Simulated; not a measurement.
# TiTe (Pm-3m): reference runs

How does TiTe come out in PBE? The cell is run as given and disturbed.

Program: an electronic-structure code. These are calculated values, not measurements. Logs are shortened: lines on timing, memory, paths and dates and some standing lists are left out, and cuts for length are marked.

### 1 The structure

Symmetry: Pm-3m, No. 221, cubic system. The conventional cell has a = 3.631 Å, b = 3.631 Å, c = 3.631 Å, α = 90.00°, β = 90.00°, γ = 90.00°. Ti (site symmetry m-3m) is surrounded by 8 Te at 3.14 Å. Around Te (site symmetry m-3m) lie 8 Ti at 3.14 Å.

The cell comes from a database or a generator and needn't be the stable form of this composition.

### 2 Single point, PBE

Contents of input.yaml:

```yaml
crystal:
  lattice:
    - [3.63109312, 0.0, 0.0]
    - [0.0, 3.63109312, 0.0]
    - [0.0, 0.0, 3.63109312]
  atoms:
    - { symbol: Ti, position: [0.0, 0.0, 0.0] }
    - { symbol: Te, position: [0.5, 0.5, 0.5] }
kpoints:
  mp_grid: { grid: [7, 7, 7] }
scf:
  occupations: { method: fermi_dirac, width: 0.05 }
hamiltonian:
  xc: pbe
  pseudopotentials: { kind: all_electron, lapw: { basis_error: 0.001 } }
output:
  forces: true
  stress: true
  eigenvalues: true
  populations: true
```

Potentials or basis: all-electron LAPW, scalar-relativistic.

Command:

```sh
dft run input.yaml --threads 1 --pin off --max-ram 3072MiB --backend cpu --events-out ev --progress --plain --runs-dir out
```

The program printed:

```text
Warning: RAYON_NUM_THREADS=1 ignored (pool sized by the plan → 1); use --threads N
Ti: projections on atomic orbitals take those of the free atom 1s2 2s2 2p6 3s2 3p6 3d2 4s2, of charge +0.00 (hamiltonian.pseudopotentials.projection_atoms)
Te: projections on atomic orbitals take those of the free atom 1s2 2s2 2p6 3s2 3p6 3d10 4s2 4p6 4d10 5s2 5p4, of charge +0.00 (hamiltonian.pseudopotentials.projection_atoms)
LAPW: plane waves up to 6.926 Å⁻¹, error target 1.0e-3 eV per atom; small_component_spin mean_spin; Ti in spheres of 1.579 Å, 12 of its electrons in bands, Dirac shells []; Te in spheres of 1.566 Å, 24 of its electrons in bands, Dirac shells [] (how accurate: hamiltonian.pseudopotentials.lapw.basis_error, Limitations)
Engine: dft, aarch64-unknown-linux-gnu
Pseudopotentials: kind: all_electron
Pseudopotential: Ti, LAPW, valence charge 12, lapw/all_electron/scalar/gaussian/Ti, Koelling and Harmon's equation, gaussian nucleus
Pseudopotential: Te, LAPW, valence charge 24, lapw/all_electron/scalar/gaussian/Te, Koelling and Harmon's equation, gaussian nucleus
Functional definition: PBE
  parameter kappa = 0.804
  parameter beta = 0.06672455060314922
  exchange = pbe_x(kappa = kappa, mu = beta*pi^2/3)
  correlation = pbe_c(beta = beta)
Crystal: 2 atoms, lattice volume = 47.875 Å³
Basis set: ecut = 182.7537853098202 eV, 257 PW (Γ), exchange–correlation at level 2
Bands: 22, of which v1, the nominal top of the filled ones, is band 18 counted from 1 (17 counted from 0)
Symmetry: 48 space group operations
Space group: Pm-3m (ITA 221), of the structure as read, at distance tolerance 3.6e-5 Å
k-points: 20 of 343
Non-local potential: Ti, projectors of the file, none
Non-local potential: Te, projectors of the file, none
Initial density: superposition of atomic densities (chi_scale 0.1, normalization cell, long waves kept (reshape's long-wave potential 0.00 eV rms))
Initial wavefunctions: plane waves of lowest kinetic energy (no species holds an atomic orbital)
Functional: x = pbe(κ = 0.804, μ = 0.2195149727645171), c = pbe(β = 0.06672455060314922)
iter 1 solved again at ethr=6.19e-5 eV; its pass at ethr=1.00e-1 eV (dr2=2.23e-2 eV) is discarded
SCF iter   1: F=—  HF=-208118.273154 eV  |F-HF|=—  |Δ(HF+E_count)|=         —  Δρ=8.02e-3  dr2=2.26e-2  ethr=6.19e-5  ⟨swp⟩=3.1  Hψ=3182  notcnv=0
preconditioner: auto → Kerker (q_TF=auto, 2.602 Å⁻¹)  [metal: Δε(μ)=0.034 eV  Ē_g=5.679 eV  σ=0.050 eV  W_gap=0.17  n_scr=18 (ndim 8)  ℏωp=17.0 eV  f_vac=0.000  D(μ)=2.01/eV (n_scr^D=18)]
SCF iter   2: F=—  HF=-208118.254893 eV  |F-HF|=—  |Δ(HF+E_count)|=   1.83e-2  Δρ=5.20e-3  dr2=2.37e-2  ethr=6.19e-5  ⟨swp⟩=3.0  Hψ=1460  notcnv=0
SCF iter   3: F=—  HF=-208118.257376 eV  |F-HF|=—  |Δ(HF+E_count)|=   2.48e-3  Δρ=5.16e-3  dr2=1.65e-2  ethr=6.19e-5  ⟨swp⟩=3.0  Hψ=1456  notcnv=0
SCF iter   4: F=—  HF=-208118.249056 eV  |F-HF|=—  |Δ(HF+E_count)|=   8.32e-3  Δρ=2.19e-3  dr2=2.01e-3  ethr=4.58e-5  ⟨swp⟩=2.2  Hψ=1367  notcnv=0
SCF iter   5: F=—  HF=-208118.250044 eV  |F-HF|=—  |Δ(HF+E_count)|=         —  Δρ=8.30e-4  dr2=3.73e-4  ethr=5.59e-6  ⟨swp⟩=2.0  Hψ=1356  notcnv=0
the basis was enlarged: its passes take 288.2 KiB over the memory plan, 1 of 1 planned eigensolver slots
SCF iter   6: F=—  HF=-208118.250153 eV  |F-HF|=—  |Δ(HF+E_count)|=   1.09e-4  Δρ=2.97e-4  dr2=4.81e-5  ethr=1.04e-6  ⟨swp⟩=2.0  Hψ=1356  notcnv=0
SCF iter   7: F=—  HF=-208118.250169 eV  |F-HF|=—  |Δ(HF+E_count)|=   1.61e-5  Δρ=8.25e-5  dr2=8.25e-6  ethr=1.34e-7  ⟨swp⟩=2.0  Hψ=1356  notcnv=0
SCF iter   8: F=—  HF=-208118.250167 eV  |F-HF|=—  |Δ(HF+E_count)|=   1.60e-6  Δρ=2.68e-5  dr2=8.98e-7  ethr=2.29e-8  ⟨swp⟩=2.0  Hψ=1356  notcnv=0
iter 9 solved again at ethr=3.44e-12 eV; its pass at ethr=2.49e-9 eV (dr2=1.24e-9 eV) is discarded
SCF iter   9: F=-208118.250167 eV  HF=-208118.250167 eV  |F-HF|=1.95e-8  |Δ(HF+E_count)|=   1.04e-7  Δρ=2.41e-6  dr2=1.23e-9  ethr=3.44e-12  ⟨swp⟩=3.0  Hψ=2305  notcnv=0
SCF 1 converged in 9 iterations: F = -208118.250167 eV  dr2 = 1.23e-9
SCF converged after 9 iterations
Free energy (F): -208118.250167 eV
Harris-Foulkes:  -208118.250167 eV  (|F-HF|=1.95e-8)
Internal energy: -208118.234307 eV  (E = F + TS)
E sigma→0 (E₀):  -208118.242237 eV
Entropy (-TS):   -0.015860 eV (-7.930 meV/atom)
Fermi energy:    13.525124 eV
--- Per-component energies (eV) ---
  E_band       = -1227.362680
  E_kinetic    = 218702.810666
  E_xc         = -5938.434808
  E_electrostatic = -420882.610165  (all electrons and nuclei)
  E_smearing   = -0.015860  (= −TS)
  E_closure    = 0.000000  (closes the sum)
  E_atoms      = -208107.856838  (free atoms, spherical and without spin; not in F)
  Σ components = -208118.250167   (vs F -208118.250167, Δ=0.00e0)
  Basis errors (estimates in eV, not in F): energy 2.1e-4 per atom: plane waves 1.7e-4 (9.0e-5 summed), levels above the bands 1.4e-20, relativity 1.2e-8, radial functions 3.8e-5, core shells 1.6e-9; eigenvalues (radial functions only) 1.5e-6; not estimated: angular momenta, meshes, grids; target (lapw.basis_error) 1.0e-3; muffin-tin radii Ti 1.579 Å, Te 1.566 Å
--- Forces (eV/Å), atoms counted from 1 ---
  atom   1  Ti    -0.00000000     0.00000000     0.00000000
  atom   2  Te    -0.00000000     0.00000000    -0.00000000
  max |Σ_I F_I| component: 9.24e-30 eV/Å
--- Stress (GPa, compression-positive) ---
      -11.064573       0.000000      -0.000000
        0.000000     -11.064573       0.000000
       -0.000000       0.000000     -11.064573
  P = ⅓ Tr σ = -11.0646 GPa (-110.646 kbar)
--- Band table (eV; the first three rows and the last of 20) ---
  k-point 0: bands = ["-146.3273", "-96.3653", "-96.3653", "-96.3653", "-44.1095", "-23.7000", "-23.7000", "-23.6889", "-23.6889", "-23.6889", "-20.3395", "-20.3395", "-20.3395", "0.5288", "12.4268", "12.4268", "12.4268", "12.4352", "12.4352", "14.3786", "14.3786", "14.3786"]
  k-point 1: bands = ["-146.3273", "-96.3653", "-96.3653", "-96.3653", "-44.1091", "-23.6999", "-23.6974", "-23.6897", "-23.6897", "-23.6888", "-20.3466", "-20.3386", "-20.3386", "0.6953", "10.5845", "12.2898", "12.2898", "12.5173", "13.2464", "14.3921", "14.6828", "14.6828"]
  k-point 2: bands = ["-146.3273", "-96.3653", "-96.3653", "-96.3653", "-44.1082", "-23.6997", "-23.6916", "-23.6915", "-23.6915", "-23.6887", "-20.3627", "-20.3365", "-20.3365", "1.1309", "8.6015", "12.0464", "12.0464", "12.7170", "13.9837", "14.4228", "15.4117", "15.4117"]
  k-point 19: bands = ["-146.3273", "-96.3653", "-96.3653", "-96.3653", "-44.1033", "-23.6970", "-23.6970", "-23.6966", "-23.6798", "-23.6798", "-20.3651", "-20.3644", "-20.3644", "3.2584", "9.0005", "9.0005", "9.1714", "14.1995", "14.3503", "14.3503", "15.4346", "15.4346"]
--- Löwdin populations: 2 sites ---
  site symbol       q [e]
     0     Ti     21.5530
     1     Te     52.2670
  spilling = 0.002433 (of n_electrons = 74.000000)
```

Run time: 9.3 s. Hardware: 1 thread of Arm Neoverse N1, shared host; peak memory 0.26 GiB.

What came out:

- Free energy: -208118.2502 eV
- Pressure: -11.1 GPa
- Band gap on the k mesh: none (metal or under the smearing width)
- Loewdin charges: Ti +0.45; Te -0.27 e

Caveat: the atomic charges don't sum to the cell's charge. The run has no spin-orbit coupling, so splittings on Te are missing.

### 3 Single point, PBE (atoms moved at random, drawn with an rms of 0.05 Å)

input.yaml: that of step 2 with these lines changed.

```diff
@@ -6,4 +6,4 @@
   atoms:
-    - { symbol: Ti, position: [0.0, 0.0, 0.0] }
-    - { symbol: Te, position: [0.5, 0.5, 0.5] }
+    - { symbol: Ti, position: [0.009064, 0.001931, -0.002578] }
+    - { symbol: Te, position: [0.488584, 0.501595, 0.500256] }
 kpoints:
```

Potentials or basis: all-electron LAPW, scalar-relativistic.

Command:

```sh
dft run input.yaml --threads 1 --pin off --max-ram 3072MiB --backend cpu --events-out ev --progress --plain --runs-dir out
```

Wall time 1.8 min (1 thread of Arm Neoverse N1, shared host); peak memory 0.45 GiB.

The run converged. Its results:

```
Free energy            : -208118.2500 eV
Pressure               : -11.0 GPa
Largest force          : 0.006 eV/Å
Band gap on the k mesh : none (metal or under the smearing width)
Loewdin charges        : Ti +0.45; Te -0.27 e
```

Forces on the atoms (eV/Å):
```
Ti  -0.006  0.000  0.001
Te   0.006  0.000 -0.001
```

Stress tensor (GPa, compression positive):
```
-10.89   0.01  -0.04
  0.01 -11.01   0.00
 -0.04   0.00 -11.01
```

Levels at points of the mesh, in eV from the Fermi level:
| k point | band 15 | band 16 | band 17 | band 18 | band 19 | band 20 | band 21 | band 22 |
| --- | --- | --- | --- | --- | --- | --- | --- | --- |
| (0.00, 0.00, 0.00) | -1.31 | -1.13 | -1.11 | -1.07 | -0.87 | 0.85 | 0.86 | 0.86 |

Caveat: the atomic charges don't sum to the cell's charge.
